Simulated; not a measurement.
**F started midway between two neighbours in zincblende BP, 65 atoms, charge 0**

All numbers below come from DFT, PBEsol, PAW, plane waves.

Command:

```sh
dft run in.yaml --threads 8 --pin off --max-ram 13300MiB --runs-dir r --events-out ev --progress --plain
```

The input less its lattice and atoms (starting moments on atoms near the defect: 1 μB in all):

```yaml
crystal:
  symmetry: { detect: false }
kpoints:
  mp_grid: { grid: [1, 1, 1], shift: [0.25, 0.25, 0.25] }
hamiltonian:
  xc: pbesol
magnetization:
  spin_polarized: true
scf:
  occupations: { method: fermi_dirac, width: 0.01 }
relax:
  f_tol: 0.03
  max_steps: 80
  escape_saddle: false
  adjacent_minimum: "off"
output:
  forces: true
  eigenvalues: true
  populations: true
```

Start:

```xyz
65
Lattice="9.0404 0.0000 0.0000 0.0000 9.0404 0.0000 0.0000 0.0000 9.0404" Properties=species:S:1:pos:R:3 pbc="T T T"
B     0.0257    0.0088    8.9944
B     9.0395    9.0353    4.5335
B     9.0149    4.5245    0.0380
B     0.0217    4.5177    4.5151
B     4.5141    0.0045    0.0067
B     4.5219    0.0603    4.5129
B     4.4963    4.5191    0.0232
B     4.2878    4.2680    4.2825
B     2.2913    2.2763    0.0098
B     2.2556    2.2506    4.5241
B     2.1938    6.7800    0.0103
B     2.3034    6.7686    4.5179
B     6.7681    2.2271    0.0124
B     6.7455    2.2612    4.4999
B     6.7752    6.7814    9.0301
B     6.8147    6.7826    4.5328
B     2.2412    9.0200    2.2851
B     2.2495    9.0024    6.7414
B     2.2273    4.5131    2.2715
B     2.2773    4.4964    6.7667
B     6.7785    9.0125    2.2907
B     6.7437    9.0282    6.7592
B     6.7798    4.5144    2.2693
B     6.7623    4.5377    6.8072
B     0.0049    2.2764    2.2776
B     9.0000    2.2804    6.7777
B     9.0253    6.7639    2.2560
B     9.0385    6.7707    6.7943
B     4.5168    2.2348    2.2393
B     4.4914    2.2368    6.7714
B     4.5025    6.7962    2.2638
B     4.5462    6.8034    6.7775
P     1.1433    1.1415    1.1269
P     1.1252    1.1329    5.6492
P     1.1433    5.6196    1.0846
P     1.1294    5.6544    5.6426
P     5.6640    1.1366    1.1225
P     5.6399    1.1192    5.6789
P     5.6684    5.6811    1.1162
P     5.9128    5.8952    5.8977
P     3.4135    3.4151    1.1667
P     3.4037    3.3950    5.6407
P     3.4037    7.8986    1.1391
P     3.3779    7.9071    5.6620
P     7.8883    3.4075    1.1719
P     7.8980    3.3798    5.6595
P     7.8931    7.9220    1.1474
P     7.9163    7.9220    5.6180
P     3.3831    1.1309    3.3682
P     3.3809    1.0698    7.9118
P     3.4107    5.6872    3.3957
P     3.3765    5.6505    7.9206
P     7.9012    1.1073    3.3744
P     7.8792    1.1353    7.8916
P     7.9025    5.6694    3.3747
P     7.9033    5.6621    7.8914
P     1.1255    3.4036    3.3742
P     1.1129    3.3866    7.9241
P     1.1219    7.8886    3.3604
P     1.1691    7.9294    7.8944
P     5.6522    3.3749    3.3938
P     5.6688    3.3858    7.8970
P     5.6426    7.9306    3.4305
P     5.6653    7.9215    7.9304
F     5.0649    5.1144    5.1152
```

Steps:

```csv
step,energy less the first (eV),largest force component (eV/Å)
start,0.000,7.428
1,-2.164,4.324
2,-2.899,2.350
3,-3.144,0.525
4,-3.283,0.402
5,-3.308,0.510
6,-3.341,0.124
7,-3.343,0.101
8,-3.347,0.088
9,-3.349,0.122
10,-3.352,0.036
11,-3.353,0.005
```

A structure on the way, about -3.34 eV from the start:

```
B P F
1.0
     9.04038    0.00000    0.00000
     0.00000    9.04038    0.00000
     0.00000    0.00000    9.04038
B P F
32 32 1
Direct
  0.00025 0.99893 0.99945
  0.00152 0.00021 0.49912
  0.00069 0.49878 0.99951
  0.00030 0.49849 0.49893
  0.49963 0.00481 0.00534
  0.50039 0.99833 0.49972
  0.50029 0.49901 0.99899
  0.47069 0.47536 0.47424
  0.24950 0.24832 0.99752
  0.24251 0.24142 0.49628
  0.25075 0.74806 0.99865
  0.25196 0.74602 0.49773
  0.74834 0.25017 0.99957
  0.74976 0.24927 0.50007
  0.75162 0.75069 0.00220
  0.75836 0.75552 0.49949
  0.24970 0.99761 0.24893
  0.25077 0.99820 0.74813
  0.24037 0.49522 0.23959
  0.25253 0.49833 0.74662
  0.74803 0.99859 0.25087
  0.75195 0.00186 0.75128
  0.74996 0.49996 0.24979
  0.75667 0.49757 0.75512
  0.99718 0.24739 0.24787
  0.00081 0.24990 0.74903
  0.00059 0.74879 0.25016
  0.00289 0.74908 0.74934
  0.49804 0.24926 0.24967
  0.49907 0.24831 0.74684
  0.49857 0.74570 0.24901
  0.50523 0.76466 0.76562
  0.12537 0.12400 0.12436
  0.12319 0.12200 0.62453
  0.12196 0.62443 0.12111
  0.12689 0.62356 0.62376
  0.62432 0.12706 0.12774
  0.62597 0.12403 0.62472
  0.62585 0.62417 0.12459
  0.67333 0.67062 0.67196
  0.37403 0.37342 0.12222
  0.36493 0.36136 0.61994
  0.37568 0.87414 0.12495
  0.37832 0.87305 0.62599
  0.87478 0.37523 0.12405
  0.87575 0.37481 0.62489
  0.87617 0.87536 0.12721
  0.88039 0.87885 0.62652
  0.37449 0.12219 0.37428
  0.37561 0.12419 0.87450
  0.36180 0.61807 0.35885
  0.37860 0.62578 0.87382
  0.87462 0.12358 0.37543
  0.87647 0.12690 0.87593
  0.87589 0.62481 0.37563
  0.87923 0.62606 0.87807
  0.12175 0.37192 0.37229
  0.12643 0.37575 0.87403
  0.12628 0.87406 0.37581
  0.12702 0.87448 0.87480
  0.62671 0.37245 0.37262
  0.62435 0.37485 0.87309
  0.62438 0.87189 0.37607
  0.62851 0.88524 0.88570
  0.51437 0.59158 0.57591
```

End:

```
B P F
1.0
     9.04038    0.00000    0.00000
     0.00000    9.04038    0.00000
     0.00000    0.00000    9.04038
B P F
32 32 1
Direct
  0.99986 0.99839 0.00018
  0.00380 0.00281 0.49967
  0.99895 0.49887 0.99923
  0.99977 0.49814 0.49994
  0.49931 0.00313 0.00454
  0.50017 0.99762 0.50053
  0.49965 0.49816 0.00007
  0.47230 0.47763 0.47298
  0.24862 0.24748 0.99748
  0.24711 0.24618 0.49801
  0.25045 0.74843 0.99981
  0.25028 0.74504 0.49763
  0.74884 0.24951 0.00108
  0.74856 0.24832 0.49996
  0.75005 0.74973 0.00274
  0.76288 0.75916 0.50368
  0.24954 0.99788 0.24986
  0.25102 0.99757 0.74815
  0.23769 0.49411 0.23801
  0.25154 0.49967 0.74880
  0.74771 0.99754 0.25145
  0.75175 0.00152 0.75208
  0.74870 0.49977 0.25165
  0.75450 0.49471 0.75485
  0.99710 0.24739 0.24888
  0.00074 0.24954 0.74926
  0.99957 0.74850 0.25076
  0.00243 0.74958 0.75027
  0.49775 0.24675 0.24801
  0.49954 0.24817 0.74882
  0.49734 0.74493 0.25052
  0.50373 0.75993 0.76384
  0.12477 0.12368 0.12506
  0.12627 0.12463 0.62464
  0.12027 0.62453 0.12058
  0.12571 0.62354 0.62479
  0.62423 0.12499 0.12704
  0.62535 0.12351 0.62564
  0.62459 0.62358 0.12590
  0.67314 0.66844 0.67344
  0.37292 0.37217 0.12218
  0.37010 0.36821 0.62409
  0.37559 0.87408 0.12607
  0.37757 0.87126 0.62554
  0.87428 0.37552 0.12551
  0.87496 0.37356 0.62479
  0.87523 0.87447 0.12729
  0.88356 0.88222 0.62748
  0.37481 0.12234 0.37518
  0.37526 0.12334 0.87473
  0.35713 0.61611 0.35731
  0.37761 0.62522 0.87548
  0.87429 0.12333 0.37563
  0.87634 0.12643 0.87668
  0.87528 0.62515 0.37772
  0.87678 0.62571 0.87707
  0.12176 0.37206 0.37320
  0.12533 0.37559 0.87457
  0.12572 0.87414 0.37597
  0.12690 0.87439 0.87553
  0.62411 0.36909 0.37097
  0.62438 0.37351 0.87523
  0.62500 0.87109 0.37788
  0.62724 0.88275 0.88438
  0.53472 0.60892 0.53972
```

Self-consistency was reached.

Time: 3.7 min of wall time on 8 threads of a Neoverse-N1 processor, on a host shared with other runs; peak host memory 1.9 GiB.

(1) How much energy did the relaxation gain, and which atom moved most?

The moment started at 1 μB and ended at 1.0 μB; no other spin state is shown. The one k point has no symmetry partners, which can distort the end along one axis.

Results:

(1) 3.35 eV in 11 steps, from a start with small random displacements (neighbours that lie too close to an added atom are first pushed off); atom 65 (F) moved 0.51 Å, the median atom 0.04 Å (drift of the whole cell removed).
